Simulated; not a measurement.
# ZnGeAs2: short molecular dynamics of a 4-atom cell

How do the atoms of ZnGeAs2 (ordering on zincblende) move when started on their sites? Runs: r2SCAN, 30 steps of 1 fs under a Langevin thermostat and barostat at 2200 K; r2SCAN, 30 steps of 3 fs under a Langevin thermostat and barostat at 2200 K. The cell is a 1×1×1 supercell of the structure relaxed with r2SCAN.

Method: DFT, plane waves, PAW, no spin polarisation.

**1. Starting point**

The cell holds 4 atoms (As2GeZn): a = 6.906 Å, b = 6.906 Å, c = 6.906 Å, α = 33.87°, β = 33.87°, γ = 33.87°.

As a file:

```xyz
4
Lattice="2.0114 1.1613 6.5033 -2.0114 1.1613 6.5033 0.0000 -2.3226 6.5033" Properties=species:S:1:pos:R:3 pbc="T T T"
Zn    2.0114    1.1613    6.6653
Ge    0.0000    0.0000    9.6159
As    0.0000    0.0000    7.2330
As    0.0000    0.0000   17.1314
```

**2. Run 1: r2SCAN**

The input, input.yaml:

```yaml
crystal:
  lattice:
    - [2.0113925591, 1.1612780354, 6.5032812309]
    - [-2.0113925591, 1.1612780354, 6.5032812309]
    - [0.0, -2.3225560709, 6.5032812309]
  atoms:
    - { symbol: Zn, position: [1.0083023604, 0.0083023604, 0.0083023604] }
    - { symbol: Ge, position: [0.4928724512, 0.4928724512, 0.4928724512] }
    - { symbol: As, position: [0.3707354397, 0.3707354397, 0.3707354397] }
    - { symbol: As, position: [0.8780897488, 0.8780897488, 0.8780897488] }
kpoints:
  mp_grid: { grid: [4, 4, 4] }
hamiltonian:
  xc: r2scan
scf:
  occupations: { method: fermi_dirac, width: 0.19 }
md:
  ensemble: npt_langevin
  temperature: 2200
  timestep: 1.0
  n_steps: 30
  initial_velocities: maxwell_boltzmann
  seed: 1001
```

Run with:

```bash
$ dft run input.yaml --threads 4 --pin off --max-ram 3686MiB --backend cpu --events-out ev --progress --plain --runs-dir out
```

Output (excerpt; [...] marks lines left out):

```text
Warning: md: disabling space-group detection — thermal motion breaks the input geometry's symmetry, so no spatial operation reduces the k-mesh or symmetrises the density; time reversal is kept, so that k and −k are solved as one point where they differ and the mesh holds both, and exact [...]
Warning: RAYON_NUM_THREADS=4 ignored (pool sized by the plan → 4); use --threads N
[...]
band count auto-derived: 35 (N_el = 56.0; filled up to band 28; 34 by the electrons, moments and atoms)
[...]
Pseudopotentials: kind: paw
Pseudopotential: Zn, paw, valence charge 12, recommended cutoff 500 eV (meta_gga), Zn.paw
Pseudopotential: Ge, paw, valence charge 14, recommended cutoff 500 eV (meta_gga), Ge.paw
Pseudopotential: As, paw, valence charge 15, recommended cutoff 500 eV (meta_gga), As.paw
Functional definition: r2SCAN
[...]
Crystal: 4 atoms, lattice volume = 91.142 Å³
Basis set: ecut = 500 eV (smoothed over ±3.0 %; plane waves to 520.2 eV, density to 2080.8 eV), 2467 PW (Γ), FFT grids on a1−a3, a2−a3, a3, exchange–correlation on 120×120×216 points (64 copies of the dense FFT grid, shifted against one another)
Bands: 35, of which v1, the nominal top of the filled ones, is band 28 counted from 1 (27 counted from 0)
Symmetry: 1 space group operations
k-points: 36 of 64 (time reversal used)
[...]
SCF iter   1: F=—  HF=-17358.316424 eV  |F-HF|=—  |Δ(HF+E_count)|=         —  Δρ=9.87e-3  dr2=4.78e-2  dr2_τ=7.83e-3  ethr=1.77e-3  ⟨swp⟩=6.1  Hψ=5461  notcnv=0
[...]
md step     0: t =     0.00 fs  T =  1650.0 K  F+E_penalty+E_count = -17358.32022673 eV  E_kin = 0.853116 eV  conserved = -17358.32258034 eV  P_inst = 1.3967 GPa  V = 91.1416 Å³  selection 1  (9 SCF iters)
[...]
md step     1: t =     1.00 fs  T =  1434.7 K  F+E_penalty+E_count = -17358.31816207 eV  E_kin = 0.741814 eV  conserved = -17358.32252723 eV  P_inst = 1.2860 GPa  V = 91.1086 Å³  selection 1  (7 SCF iters)
[...]
SCF iter   2: F=—  HF=-17358.313616 eV  |F-HF|=—  |Δ(HF+E_count)|=   1.32e-3  Δρ=3.90e-4  dr2=3.02e-4  dr2_τ=5.68e-6  ethr=4.42e-7  ⟨swp⟩=2.2  Hψ=1940  notcnv=0
```

**3. More of the same log: npt_langevin at 2200 K**

Output, continued (excerpt; [...] marks lines left out):

```text
SCF iter   3: F=—  HF=-17358.313533 eV  |F-HF|=—  |Δ(HF+E_count)|=   8.39e-5  Δρ=1.21e-4  dr2=1.52e-5  dr2_τ=1.47e-7  ethr=4.42e-7  ⟨swp⟩=2.0  Hψ=1638  notcnv=0
[...]
md step     2: t =     2.00 fs  T =  1433.3 K  F+E_penalty+E_count = -17358.31353492 eV  E_kin = 0.741073 eV  conserved = -17358.32251011 eV  P_inst = 1.3411 GPa  V = 91.0445 Å³  selection 1  (7 SCF iters)
[...]
md step     9: t =     9.00 fs  T =  2009.9 K  F+E_penalty+E_count = -17358.20553742 eV  E_kin = 1.039177 eV  conserved = -17358.32268277 eV  P_inst = 2.2516 GPa  V = 90.8511 Å³  selection 1  (5 SCF iters)
[...]
md step    16: t =    16.00 fs  T =  1585.1 K  F+E_penalty+E_count = -17357.95122973 eV  E_kin = 0.819546 eV  conserved = -17358.32257996 eV  P_inst = 2.7342 GPa  V = 91.2103 Å³  selection 1  (6 SCF iters)
[...]
Fermi energy:    7.676318 eV
[...]
--- Forces (eV/Å), atoms counted from 1 ---
  atom   1  Zn    -1.10240948    -0.17557297    -0.71307099
  atom   2  Ge     3.24447310     2.24349323    -1.99783308
  atom   3  As     1.00544787     0.05492782     1.06519713
  atom   4  As    -3.14750978    -2.12284797     1.64571122
[...]
--- Stress (GPa, compression-positive) ---
        8.426377       0.843017      -3.748211
        0.843017       3.399943      -2.135875
       -3.748211      -2.135875      -1.575814
  P = ⅓ Tr σ = 3.4168 GPa (34.168 kbar)
--- MD trajectory: 30 steps, t = 0.0 → 30.0 fs ---
  final state: T = 596.3 K   F+E_penalty+E_count = -17357.36029682 eV   E_kin = 0.308328 eV
  conserved energy: peak-to-peak 4.581e-4 eV (1.145e-4 eV/atom) over 30.0 fs
  cell: V = 92.4289 Å³ at the end; means of 31 rows, the approach among them: V = 91.3718 Å³, P_inst = 2.5876 GPa
  mean static stress (GPa): xx 4.1121  yy 2.3366  zz -1.1815  yz -1.1812  xz -1.6378  xy 0.1561
  the result is of one more SCF, on plane waves selected at the last cell: its energy does not rank with the rows'
```

Wall time 5.6 min (4 threads of Arm Neoverse N1, shared host); peak memory 0.71 GiB.

**4. The trajectory**

One step in 3; energies are changes from step 0; msd is the mean square displacement from the start, the centre of mass held:

| time (fs) | T (K) | potential energy change (meV/atom) | conserved energy change (meV/atom) | volume (Å³/atom) | pressure (GPa) | msd Ge (Å²) | msd Zn (Å²) | msd As (Å²) |
| --- | --- | --- | --- | --- | --- | --- | --- | --- |
| 0.0 | 1650 | 0.0 | 0.00 | 22.79 | 1.4 | 0.000 | 0.000 | 0.000 |
| 3.0 | 1783 | 3.5 | 0.00 | 22.75 | 1.6 | 0.001 | 0.001 | 0.000 |
| 6.0 | 1632 | 12.7 | 0.00 | 22.74 | 1.7 | 0.003 | 0.002 | 0.001 |
| 9.0 | 2010 | 28.7 | -0.03 | 22.71 | 2.3 | 0.007 | 0.005 | 0.003 |
| 12.0 | 1933 | 52.6 | -0.03 | 22.71 | 2.6 | 0.014 | 0.009 | 0.005 |
| 15.0 | 1679 | 81.7 | 0.00 | 22.78 | 2.7 | 0.022 | 0.013 | 0.008 |
| 18.0 | 1566 | 114.6 | 0.01 | 22.86 | 2.9 | 0.032 | 0.018 | 0.010 |
| 21.0 | 1058 | 147.5 | 0.02 | 22.92 | 3.0 | 0.041 | 0.022 | 0.013 |
| 24.0 | 791 | 182.0 | 0.04 | 22.97 | 3.3 | 0.050 | 0.027 | 0.016 |
| 27.0 | 630 | 211.2 | 0.07 | 23.02 | 3.5 | 0.059 | 0.032 | 0.017 |
| 30.0 | 596 | 240.0 | 0.08 | 23.11 | 3.8 | 0.068 | 0.038 | 0.019 |

time (fs), T (K) and a bar:
```
      0.0       1650 ######################
      1.0       1435 ##################
      3.0       1783 #########################
      4.0       1745 ########################
      5.0       1586 #####################
      7.0       1864 ###########################
      8.0       1959 #############################
      9.0       2010 ##############################
     10.0       1982 #############################
     12.0       1933 ############################
     13.0       1900 ############################
     14.0       1766 #########################
     16.0       1585 #####################
     17.0       1413 #################
     18.0       1566 #####################
     20.0       1000 #########
     21.0       1058 ##########
     22.0        935 #######
     23.0        864 ######
     25.0        631 #
     26.0        666 #
     27.0        630 #
     29.0        708 ##
     30.0        596
```

**5. Snapshots as a file**

Positions (Å) and forces (eV/Å):

```xyz
4
Lattice="2.010 1.161 6.499 -2.010 1.161 6.499 0.000 -2.321 6.499" Properties=species:S:1:pos:R:3:forces:R:3 pbc="T T T" time_fs=4.0 T=1745 dE=0.0241
Zn    2.027    1.172    6.687   -0.213   -0.120   -0.240
Ge   -0.015   -0.029    9.608    0.231    0.357    0.115
As   -0.010   -0.003    7.207    0.215    0.112    0.232
As    0.015    0.022   17.120   -0.233   -0.348   -0.108
4
Lattice="2.010 1.160 6.497 -2.010 1.160 6.497 0.000 -2.320 6.497" Properties=species:S:1:pos:R:3:forces:R:3 pbc="T T T" time_fs=8.0 T=1959 dE=0.0897
Zn    2.048    1.186    6.710   -0.358   -0.289   -0.372
Ge   -0.031   -0.062    9.608    0.543    0.735   -0.139
As   -0.007   -0.008    7.187    0.347    0.270    0.442
As    0.032    0.046   17.107   -0.533   -0.716    0.070
4
Lattice="2.009 1.160 6.496 -2.009 1.160 6.496 0.000 -2.320 6.496" Properties=species:S:1:pos:R:3:forces:R:3 pbc="T T T" time_fs=11.0 T=1991 dE=0.1756
Zn    2.063    1.195    6.721   -0.420   -0.418   -0.458
Ge   -0.045   -0.090    9.610    0.885    1.053   -0.435
As   -0.001   -0.012    7.171    0.396    0.388    0.604
As    0.048    0.064   17.092   -0.860   -1.023    0.290
4
Lattice="2.011 1.161 6.502 -2.011 1.161 6.502 0.000 -2.322 6.502" Properties=species:S:1:pos:R:3:forces:R:3 pbc="T T T" time_fs=15.0 T=1679 dE=0.3270
Zn    2.086    1.197    6.750   -0.525   -0.446   -0.552
Ge   -0.067   -0.128    9.627    1.472    1.420   -0.837
As    0.008   -0.015    7.164    0.477    0.394    0.781
As    0.072    0.077   17.097   -1.425   -1.368    0.608
4
Lattice="2.015 1.163 6.514 -2.015 1.163 6.514 0.000 -2.326 6.514" Properties=species:S:1:pos:R:3:forces:R:3 pbc="T T T" time_fs=19.0 T=1095 dE=0.5030
Zn    2.114    1.200    6.786   -0.674   -0.396   -0.614
Ge   -0.087   -0.158    9.652    2.033    1.730   -1.213
As    0.015   -0.012    7.169    0.604    0.324    0.908
As    0.089    0.093   17.120   -1.963   -1.657    0.919
4
Lattice="2.016 1.164 6.518 -2.016 1.164 6.518 0.000 -2.328 6.518" Properties=species:S:1:pos:R:3:forces:R:3 pbc="T T T" time_fs=22.0 T=935 dE=0.6361
Zn    2.131    1.199    6.807   -0.834   -0.271   -0.653
Ge   -0.096   -0.174    9.666    2.407    1.920   -1.485
As    0.015   -0.006    7.170    0.757    0.185    0.976
As    0.102    0.105   17.125   -2.330   -1.835    1.162
4
Lattice="2.018 1.165 6.523 -2.018 1.165 6.523 0.000 -2.330 6.523" Properties=species:S:1:pos:R:3:forces:R:3 pbc="T T T" time_fs=26.0 T=666 dE=0.8059
Zn    2.151    1.204    6.831   -0.999   -0.176   -0.691
Ge   -0.107   -0.193    9.681    2.858    2.122   -1.792
As    0.017    0.002    7.175    0.913    0.074    1.033
As    0.115    0.117   17.132   -2.772   -2.020    1.450
4
Lattice="2.021 1.167 6.534 -2.021 1.167 6.534 0.000 -2.333 6.534" Properties=species:S:1:pos:R:3:forces:R:3 pbc="T T T" time_fs=30.0 T=596 dE=0.9599
Zn    2.170    1.217    6.861   -1.102   -0.176   -0.713
Ge   -0.119   -0.212    9.696    3.244    2.243   -1.998
As    0.020    0.009    7.183    1.005    0.055    1.065
As    0.128    0.126   17.159   -3.148   -2.123    1.646
```

(Continued in part 2 of 2.)
